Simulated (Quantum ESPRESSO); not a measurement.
# TaTe (Pm-3m) in Quantum ESPRESSO: notebook

The runs below take TaTe through phonons, with PBEsol.

Everything below comes from runs of Quantum ESPRESSO 7.5. Logs are shortened: lines on timing, memory, paths and dates and some standing lists are left out, and cuts for length are marked.

### 1 Starting point

The structure is cubic, space group Pm-3m (No. 221). The conventional cell has a = 3.617 Å, b = 3.617 Å, c = 3.617 Å, α = 90.00°, β = 90.00°, γ = 90.00°. Ta (site symmetry m-3m) has 8 Te at 3.13 Å as nearest neighbours. Around Te (site symmetry m-3m) lie 8 Ta at 3.13 Å.

The cell was built by a generator and needn't be a form met in nature.

### 2 Phonons, PBEsol

The input, pw.in:

```
&CONTROL
  calculation = 'scf'
  prefix = 'pwscf'
  outdir = './tmp'
  pseudo_dir = './pseudo'
  tprnfor = .true.
  tstress = .true.
  disk_io = 'low'
/
&SYSTEM
  ibrav = 0
  A = 3.61694559
  nat = 2
  ntyp = 2
  ecutwfc = 80
  nbnd = 22
  occupations = 'smearing'
  smearing = 'fd'
  degauss = 0.00367493
/
&ELECTRONS
  conv_thr = 4d-10
  electron_maxstep = 120
  mixing_beta = 0.5
/
ATOMIC_SPECIES
Ta   180.9479 Ta.upf
Te   127.6000 Te.upf
CELL_PARAMETERS alat
   1.0000000000    0.0000000000    0.0000000000
   0.0000000000    1.0000000000    0.0000000000
   0.0000000000    0.0000000000    1.0000000000
ATOMIC_POSITIONS alat
Ta     0.0000000000    0.0000000000    0.0000000000
Te     0.5000000000    0.5000000000    0.5000000000
K_POINTS automatic
6 6 6 1 1 1
```

The input, relax.in:

```
&CONTROL
  calculation = 'vc-relax'
  prefix = 'pwscf'
  outdir = './tmp'
  pseudo_dir = './pseudo'
  tprnfor = .true.
  tstress = .true.
  disk_io = 'low'
  nstep = 40
  forc_conv_thr = 0.0001
  etot_conv_thr = 1d-06
/
&SYSTEM
  ibrav = 0
  A = 3.61694559
  nat = 2
  ntyp = 2
  ecutwfc = 80
  nbnd = 22
  occupations = 'smearing'
  smearing = 'fd'
  degauss = 0.00367493
/
&ELECTRONS
  conv_thr = 4d-10
  electron_maxstep = 120
  mixing_beta = 0.5
/
&IONS
  ion_dynamics = 'bfgs'
/
&CELL
  cell_dynamics = 'bfgs'
  press = 0
  press_conv_thr = 0.2
/
ATOMIC_SPECIES
Ta   180.9479 Ta.upf
Te   127.6000 Te.upf
CELL_PARAMETERS alat
   1.0000000000    0.0000000000    0.0000000000
   0.0000000000    1.0000000000    0.0000000000
   0.0000000000    0.0000000000    1.0000000000
ATOMIC_POSITIONS alat
Ta     0.0000000000    0.0000000000    0.0000000000
Te     0.5000000000    0.5000000000    0.5000000000
K_POINTS automatic
6 6 6 1 1 1
```

The input, scf2.in:

```
&CONTROL
  calculation = 'scf'
  prefix = 'pwscf'
  outdir = './tmp'
  pseudo_dir = './pseudo'
  tprnfor = .true.
  tstress = .true.
  disk_io = 'low'
/
&SYSTEM
  ibrav = 0
  A = 3.38460781
  nat = 2
  ntyp = 2
  ecutwfc = 80
  nbnd = 22
  occupations = 'smearing'
  smearing = 'fd'
  degauss = 0.00367493
/
&ELECTRONS
  conv_thr = 1d-13
  electron_maxstep = 120
  mixing_beta = 0.5
  startingpot = 'file'
  startingwfc = 'file'
/
ATOMIC_SPECIES
Ta   180.9479 Ta.upf
Te   127.6000 Te.upf
CELL_PARAMETERS alat
   1.0000000008    0.0000000000    0.0000000000
   0.0000000000    1.0000000008    0.0000000000
   0.0000000000    0.0000000000    1.0000000008
ATOMIC_POSITIONS alat
Ta     0.0000000000    0.0000000000    0.0000000000
Te     0.5000000004    0.5000000004    0.5000000004
K_POINTS automatic
6 6 6 1 1 1
```

The input, ph.in:

```
phonons of TaTe
&INPUTPH
  prefix = 'pwscf'
  outdir = './tmp'
  tr2_ph = 1d-18
  fildyn = 'dyn'
  niter_ph = 90
  alpha_mix(1) = 0.4
/
0.0000000000 0.0000000000 0.0000000000
```

The input, dynmat.in:

```
&INPUT
  fildyn = 'dyn'
  asr = 'crystal'
  filout = 'dynmat.disp'
  fileig = 'dynmat.eig'
/
```

Potentials or basis: PseudoDojo 0.4.1 SR PBEsol standard.

Run with:

```sh
$ OMP_NUM_THREADS=1 pw.x -in pw.in > pw.out
$ OMP_NUM_THREADS=1 pw.x -in relax.in > relax.out
$ OMP_NUM_THREADS=1 pw.x -in scf2.in > scf2.out
$ OMP_NUM_THREADS=1 ph.x -in ph.in > ph.out
$ OMP_NUM_THREADS=1 dynmat.x -in dynmat.in > dynmat.out
```

pw.out:

```text
This program is part of the open-source Quantum ESPRESSO suite
     for quantum simulation of materials; please cite
[... 9 lines left out ...]
     --------------------
     sticks:   dense  smooth     PW     G-vecs:    dense   smooth      PW
     Sum        1201    1201    349                31031    31031    4801

     Using Slab Decomposition

     bravais-lattice index     =            0
     lattice parameter (alat)  =       6.8350  a.u.
     unit-cell volume          =     319.3174 (a.u.)^3
     number of atoms/cell      =            2
     number of atomic types    =            2
     number of electrons       =        29.00
     number of Kohn-Sham states=           22
     kinetic-energy cutoff     =      80.0000  Ry
     charge density cutoff     =     320.0000  Ry
     scf convergence threshold =      4.0E-10
     mixing beta               =       0.5000
     number of iterations used =            8  plain     mixing
     Exchange-correlation= PBESOL
                           (   1   4  10   8   0   0   0)

     celldm(1)=   6.835037  celldm(2)=   0.000000  celldm(3)=   0.000000
     celldm(4)=   0.000000  celldm(5)=   0.000000  celldm(6)=   0.000000

     crystal axes: (cart. coord. in units of alat)
               a(1) = (   1.000000   0.000000   0.000000 )
               a(2) = (   0.000000   1.000000   0.000000 )
               a(3) = (   0.000000   0.000000   1.000000 )

     reciprocal axes: (cart. coord. in units 2 pi/alat)
               b(1) = (  1.000000  0.000000  0.000000 )
               b(2) = (  0.000000  1.000000  0.000000 )
               b(3) = (  0.000000  0.000000  1.000000 )

     PseudoPot. # 1 for Ta read from file:
     Ta.upf
     Pseudo is Norm-conserving + core correction, Zval = 13.0
     Generated using ONCVPSP code by D. R. Hamann
     Using radial grid of 1432 points,  8 beta functions with:
                l(1) =   0
                l(2) =   0
                l(3) =   1
                l(4) =   1
                l(5) =   2
                l(6) =   2
                l(7) =   3
                l(8) =   3

     PseudoPot. # 2 for Te read from file:
     Te.upf
     Pseudo is Norm-conserving + core correction, Zval = 16.0
     Generated using ONCVPSP code by D. R. Hamann
     Using radial grid of 1294 points,  6 beta functions with:
                l(1) =   0
                l(2) =   0
                l(3) =   1
                l(4) =   1
                l(5) =   2
                l(6) =   2

     atomic species   valence    mass     pseudopotential
     Ta               13.00   180.94790     Ta( 1.00)
     Te               16.00   127.60000     Te( 1.00)

     48 Sym. Ops., with inversion, found

   Cartesian axes

     site n.     atom                  positions (alat units)
         1        Ta     tau(   1) = (   0.0000000   0.0000000   0.0000000  )
         2        Te     tau(   2) = (   0.5000000   0.5000000   0.5000000  )

     number of k points=    10  Fermi-Dirac smearing, width (Ry)=  0.0037
                       cart. coord. in units 2pi/alat
        k(    1) = (   0.0833333   0.0833333   0.0833333), wk =   0.0740741
        k(    2) = (   0.0833333   0.0833333   0.2500000), wk =   0.2222222
        k(    3) = (   0.0833333   0.0833333   0.4166667), wk =   0.2222222
        k(    4) = (   0.0833333   0.2500000   0.2500000), wk =   0.2222222
        k(    5) = (   0.0833333   0.2500000   0.4166667), wk =   0.4444444
        k(    6) = (   0.0833333   0.4166667   0.4166667), wk =   0.2222222
        k(    7) = (   0.2500000   0.2500000   0.2500000), wk =   0.0740741
        k(    8) = (   0.2500000   0.2500000   0.4166667), wk =   0.2222222
        k(    9) = (   0.2500000   0.4166667   0.4166667), wk =   0.2222222
        k(   10) = (   0.4166667   0.4166667   0.4166667), wk =   0.0740741

     Dense  grid:    31031 G-vectors     FFT dimensions: (  40,  40,  40)

     Initial potential from superposition of free atoms

     starting charge      28.9990, renormalised to      29.0000
     Starting wfcs are   19 randomized atomic wfcs +    3 random wfcs

     Self-consistent Calculation

     iteration #  1     ecut=    80.00 Ry     beta= 0.50
     Davidson diagonalization with overlap
     ethr =  1.00E-02,  avg # of iterations =  3.1

     Threshold (ethr) on eigenvalues was too large:
     Diagonalizing with lowered threshold

     Davidson diagonalization with overlap
     ethr =  9.18E-05,  avg # of iterations =  3.0

     total energy              =    -339.45191528 Ry
     estimated scf accuracy    <       0.02853215 Ry

     iteration #  2     ecut=    80.00 Ry     beta= 0.50
     Davidson diagonalization with overlap
     ethr =  9.84E-05,  avg # of iterations =  2.0

     total energy              =    -339.45433050 Ry
     estimated scf accuracy    <       0.00451904 Ry

     iteration #  3     ecut=    80.00 Ry     beta= 0.50
     Davidson diagonalization with overlap
     ethr =  1.56E-05,  avg # of iterations =  2.0

     total energy              =    -339.45525130 Ry
     estimated scf accuracy    <       0.00179639 Ry

     iteration #  4     ecut=    80.00 Ry     beta= 0.50
     Davidson diagonalization with overlap
     ethr =  6.19E-06,  avg # of iterations =  1.9

     total energy              =    -339.45549595 Ry
     estimated scf accuracy    <       0.00006333 Ry

     iteration #  5     ecut=    80.00 Ry     beta= 0.50
     Davidson diagonalization with overlap
     ethr =  2.18E-07,  avg # of iterations =  1.7

     total energy              =    -339.45549944 Ry
     estimated scf accuracy    <       0.00000101 Ry

     iteration #  6     ecut=    80.00 Ry     beta= 0.50
     Davidson diagonalization with overlap
     ethr =  3.47E-09,  avg # of iterations =  2.3

     total energy              =    -339.45549975 Ry
     estimated scf accuracy    <       0.00000009 Ry

     iteration #  7     ecut=    80.00 Ry     beta= 0.50
     Davidson diagonalization with overlap
     ethr =  3.09E-10,  avg # of iterations =  2.0

     total energy              =    -339.45549976 Ry
     estimated scf accuracy    <          4.4E-09 Ry

     iteration #  8     ecut=    80.00 Ry     beta= 0.50
     Davidson diagonalization with overlap
     ethr =  1.50E-11,  avg # of iterations =  2.5

     End of self-consistent calculation

          k = 0.0833 0.0833 0.0833 (  3839 PWs)   bands (ev):

   -54.2218 -22.8716 -22.8716 -22.8573 -22.8569 -22.8569 -20.5616 -20.5615
   -20.5615   1.2181  11.8710  11.9045  11.9045  13.8183  13.8183  15.7068
    15.9193  15.9193  17.3390  22.4944  22.4944  25.0028

          k = 0.0833 0.0833 0.2500 (  3870 PWs)   bands (ev):

   -54.2210 -22.8714 -22.8655 -22.8599 -22.8596 -22.8567 -20.5938 -20.5575
   -20.5567   1.7051   9.4327  11.9316  12.1501  13.3923  14.8578  15.4684
    16.5146  17.0227  18.9958  21.1123  22.4013  23.9114

          k = 0.0833 0.0833 0.4167 (  3856 PWs)   bands (ev):

   -54.2202 -22.8712 -22.8629 -22.8620 -22.8593 -22.8564 -20.6259 -20.5535
   -20.5519   2.3589   7.6766  11.8467  12.2149  13.3180  15.6356  16.2852
    17.1205  18.3058  19.2616  20.1661  20.2938  21.6742

          k = 0.0833 0.2500 0.2500 (  3855 PWs)   bands (ev):

   -54.2202 -22.8683 -22.8621 -22.8616 -22.8595 -22.8585 -20.5897 -20.5894
   -20.5541   2.1140   9.5054  10.4162  12.2755  13.6661  14.8624  15.6489
    16.0325  17.4228  19.0307  21.8037  22.3322  23.9210

          k = 0.0833 0.2500 0.4167 (  3857 PWs)   bands (ev):

   -54.2195 -22.8672 -22.8636 -22.8610 -22.8583 -22.8566 -20.6217 -20.5853
   -20.5512   2.6349   8.3333  10.6099  12.5774  13.4133  14.8760  15.7789
    16.6653  17.3397  18.1802  20.9227  22.1826  23.1898

          k = 0.0833 0.4167 0.4167 (  3850 PWs)   bands (ev):

   -54.2187 -22.8649 -22.8641 -22.8602 -22.8601 -22.8523 -20.6176 -20.6176
   -20.5498   2.9627   9.2084   9.5986  12.4775  13.3317  14.6771  15.0127
    16.7465  16.9476  17.3703  21.7537  22.3762  24.1552

          k = 0.2500 0.2500 0.2500 (  3836 PWs)   bands (ev):

   -54.2195 -22.8624 -22.8624 -22.8615 -22.8615 -22.8600 -20.5888 -20.5837
   -20.5837   2.4886  10.1699  10.3612  10.3612  14.2734  14.2734  15.5962
    17.2094  17.2094  17.9968  22.2983  22.2983  24.4101

          k = 0.2500 0.2500 0.4167 (  3860 PWs)   bands (ev):

   -54.2187 -22.8655 -22.8620 -22.8617 -22.8609 -22.8555 -20.6165 -20.5845
   -20.5781   2.9608   8.8271  10.2840  11.3838  14.0672  14.1475  14.9958
    16.9936  18.1772  18.3964  20.5456  21.2262  24.2324

          k = 0.2500 0.4167 0.4167 (  3854 PWs)   bands (ev):

   -54.2179 -22.8665 -22.8642 -22.8631 -22.8585 -22.8522 -20.6118 -20.6108
   -20.5773   3.3633   9.3113   9.4109  11.1177  13.3487  14.8847  15.0095
    17.2112  17.5722  18.5226  20.2196  20.9271  23.1569

          k = 0.4167 0.4167 0.4167 (  3855 PWs)   bands (ev):

   -54.2172 -22.8682 -22.8682 -22.8668 -22.8521 -22.8521 -20.6065 -20.6041
   -20.6041   3.8890   9.2308   9.2308   9.6166  14.6797  15.4235  15.4235
    17.7547  17.7547  18.4087  19.3306  19.3306  20.6063

     the Fermi energy is    14.8412 ev

!    total energy              =    -339.45549976 Ry
     estimated scf accuracy    <          1.8E-10 Ry
     smearing contrib. (-TS)   =      -0.00318817 Ry
     internal energy E=F+TS    =    -339.45231158 Ry

     The total energy is F=E-TS. E is the sum of the following terms:
     one-electron contribution =     -96.84219004 Ry
     hartree contribution      =      60.61705812 Ry
     xc contribution           =     -77.99695947 Ry
     ewald contribution        =    -225.23022019 Ry

     convergence has been achieved in   8 iterations

     Forces acting on atoms (cartesian axes, Ry/au):

     atom    1 type  1   force =     0.00000000    0.00000000    0.00000000
     atom    2 type  2   force =     0.00000000    0.00000000    0.00000000

     Total force =     0.000000     Total SCF correction =     0.000000

     Computing stress (Cartesian axis) and pressure

          total   stress  (Ry/bohr**3)                   (kbar)     P=     -195.94
  -0.00133198   0.00000000   0.00000000         -195.94        0.00        0.00
   0.00000000  -0.00133198   0.00000000            0.00     -195.94        0.00
   0.00000000   0.00000000  -0.00133198            0.00        0.00     -195.94

=------------------------------------------------------------------------------=
   JOB DONE.
=------------------------------------------------------------------------------=
```

It took 4.7 min on 1 thread of Arm Neoverse V1, shared host; peak memory 0.09 GiB.

Results:

```yaml
Free_energy: -4619.1601 eV
Relaxed_volume: 19.39 Å³/atom
Relaxed_cell: a = 3.385 Å, b = 3.385 Å, c = 3.385 Å, α = 90.00°, β = 90.00°, γ = 90.00°
Space_group_after_relaxing_to_0.05_Å: Pm-3m (No. 221)
Pressure_after_relaxing: 0.0 GPa
Band_gap_on_the_k_mesh: none (metal or under the smearing width)
Highest_phonon_frequency_at_Γ: 129 cm⁻¹
```

The path:
| step | energy change (eV) | largest force (eV/Å) | pressure (GPa) | volume (Å³) |
| --- | --- | --- | --- | --- |
| 1 | 0.0000 | 0.0000 | -19.59 | 47.32 |
| 2 | -0.4671 | 0.0000 | -12.25 | 42.75 |
| 3 | -0.5818 | 0.0000 | 8.99 | 36.84 |
| 4 | -0.6320 | 0.0000 | -1.41 | 39.13 |
| 5 | -0.6336 | 0.0000 | -0.12 | 38.80 |
| 6 | -0.6336 | 0.0000 | 0.00 | 38.77 |

Final structure:
```cif
data_structure
_symmetry_space_group_name_H-M 'P 1'
_symmetry_Int_Tables_number 1
_cell_length_a 3.3846
_cell_length_b 3.3846
_cell_length_c 3.3846
_cell_angle_alpha 90.000
_cell_angle_beta 90.000
_cell_angle_gamma 90.000
_cell_volume 38.77
loop_
_atom_site_label
_atom_site_type_symbol
_atom_site_fract_x
_atom_site_fract_y
_atom_site_fract_z
_atom_site_occupancy
Ta1 Ta 0.00000 0.00000 0.00000 1
Te1 Te 0.50000 0.50000 0.50000 1
```

Phonon frequencies in cm⁻¹ (negative: imaginary):
| q point | frequencies |
| --- | --- |
| (0.000, 0.000, 0.000) | -6 -6 -6 129 129 129 |

Optical modes at Γ, degenerate ones joined:
```tsv
cm⁻¹	components	symmetry	active in
129	3	T1u	IR
```

Caveat: the mesh is thin for the phonons of a metal; the volume moved by over 15 % at a fixed basis, so the end points are rough. Spin-orbit coupling is left out, which matters for the levels of Ta, Te.

(Continued in part 2 of 2.)
